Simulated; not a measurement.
LuAs (zincblende), relaxed with r2SCAN. Space group F-43m (No. 216), cubic; conventional cell a = 6.311 Å, 31.42 Å³ an atom. Lu is surrounded by 4 As at 2.73 Å; As is surrounded by 4 Lu at 2.73 Å.

The axes x, y and z are those of this cell:
```
CELL_PARAMETERS angstrom
0.00000 3.15538 3.15538
3.15538 0.00000 3.15538
3.15538 3.15538 0.00000
ATOMIC_POSITIONS crystal
Lu 0.00000 0.00000 0.00000
As 0.25000 0.25000 0.25000
```

Unstrained: The PBE gap is direct at X: 1.648 eV. r2SCAN gives a direct gap of 1.982 eV at X. With HSE06 the gap is 2.373 eV and direct, at X. Meshes: PBE 8×8×8, r2SCAN 8×8×8, HSE06 6×6×6. Strains are changes of length per length. After each strain the atoms were relaxed again with r2SCAN within the symmetry that the strain leaves, so tilts or polar shifts that break it weren't tested; points keep the names that they have in the unstrained zone. No spin polarisation. The prototype was imposed, so other structures may be more stable.

(1) Estimate what uniaxial -0.76 % along x, other directions held does to the gap.

(2) One strain changed the r2SCAN stress by xx -2.07, yy -2.07, zz -2.07, xy -0.49, xz -0.49, yz -0.49 GPa (compression positive) and the gap by -0.028 eV (PBE), -0.036 eV (r2SCAN). Which kind of strain was it, and roughly how large?

(3) Estimate what uniaxial -4.03 % along z, other directions held does to the gap.

Results:

(1) PBE: the gap goes from 1.648 to 1.616 eV (-0.032 eV). r2SCAN: the gap goes from 1.982 to 1.951 eV (-0.031 eV). HSE06: the gap goes from 2.373 to 2.339 eV (-0.034 eV). The r2SCAN energy rises by 0.3 meV an atom.

(2) Uniaxial +3.9 % along [111], other directions held. The pattern of the stress gives the kind; the size needs the stiffness, so it is an estimate.

(3) PBE: the gap goes from 1.648 to 1.476 eV (-0.172 eV). r2SCAN: the gap goes from 1.982 to 1.811 eV (-0.171 eV). HSE06: the gap goes from 2.373 to 2.191 eV (-0.182 eV). The r2SCAN energy rises by 9.9 meV an atom.

The runs are scalar-relativistic, without spin-orbit coupling.

The meshes of the hybrids are coarse, so their gaps aren't converged to the digits shown.

Cost: 14 timed runs behind this (inputs of 2 atoms) took 2.7 s to 4 min of wall time each (median 15 s), on 2 to 4 threads of Arm Neoverse N1 or Arm Neoverse V2. Of these: PBE single point (3 runs), 2.7 to 3.4 s each on 4 threads; r2SCAN single point (4 runs), 6.7 to 20 s each on 2 to 4 threads; PBE band structure, 9.6 s on 2 threads; PBE relaxation, 22 s on 2 threads; r2SCAN relaxation, 27 s on 2 threads; HSE06 single point (3 runs), 60 s to 4 min each on 2 to 4 threads. Each time covers all that its run computed. The hosts were shared, so the times are rough. The program was a development build.
